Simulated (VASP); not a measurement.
## Co2Si12H (an interface model): work function with PBE

The system is Co2Si12H (an interface model).

```
Si Co H
1.0
     3.86690    0.00000    0.00000
    -1.93345    3.34883    0.00000
     0.00000    0.00000   30.77974
Si Co H
12 2 1
Direct
  0.00000 0.00000 0.24367
  0.66667 0.33333 0.26931
  0.66667 0.33333 0.34624
  0.33333 0.66667 0.37189
  0.33333 0.66667 0.44882
  0.00000 0.00000 0.47447
  0.00000 0.00000 0.55140
  0.66667 0.33333 0.57704
  0.66667 0.33333 0.65826
  0.00000 0.00000 0.70720
  0.33333 0.66667 0.75613
  0.66667 0.33333 0.80507
  0.33333 0.66667 0.68273
  0.00000 0.00000 0.78060
  0.00000 0.00000 0.19493
```

The cell was built by a generator and needn't be a form met in nature.

- Program: VASP 6.6.1
- Task: work function
- Functional: PBE
- Potentials or basis: VASP PAW PBE potentials, release 64 (Si, Co, H)
- Cutoff: 520 eV
- k mesh: 10 × 10 × 1
- Occupations: methfessel-paxton, width 0.1 eV
- Spin: no spin polarisation
- Dipole correction: yes
- Further INCAR settings: ALGO = Fast; EDIFF = 1e-06

```json
{
  "Largest force": "0.937 eV/Å",
  "Band gap on the k mesh": "none (metal or under the smearing width)",
  "Work function of the upper face": "4.72 eV",
  "Work function of the lower face": "4.17 eV"
}
```

Forces in eV/Å, atoms in the order of the input:
```
Si   0.000  0.000  0.275
Si   0.000  0.000 -0.168
Si   0.000  0.000 -0.039
Si   0.000  0.000 -0.009
Si   0.000  0.000  0.010
Si   0.000  0.000 -0.055
Si   0.000  0.000  0.231
Si   0.000  0.000  0.586
Si   0.000  0.000  0.360
Si   0.000  0.000 -0.937
Si   0.000  0.000  0.517
Si   0.000  0.000 -0.849
Co   0.000  0.000 -0.328
Co   0.000  0.000  0.461
H    0.000  0.000 -0.054
```

Levels at points of the mesh, in eV from the Fermi level:
| k point | band 32 | band 33 | band 34 | band 35 | band 36 | band 37 |
| --- | --- | --- | --- | --- | --- | --- |
| (0.00, 0.00, 0.00) | 0.63 | 0.63 | 1.10 | 1.37 | 1.69 | 1.90 |
| (0.50, 0.00, 0.00) | -1.32 | -0.90 | -0.74 | -0.12 | 0.44 | 0.82 |

Run time: 4.6 min on 4 MPI ranks on AMD EPYC 7R13 Processor (Zen 3) (shared host), peak memory 0.6 GiB a rank.

Spin polarisation is off, so any magnetic state and its effect on volume and gap are missing.
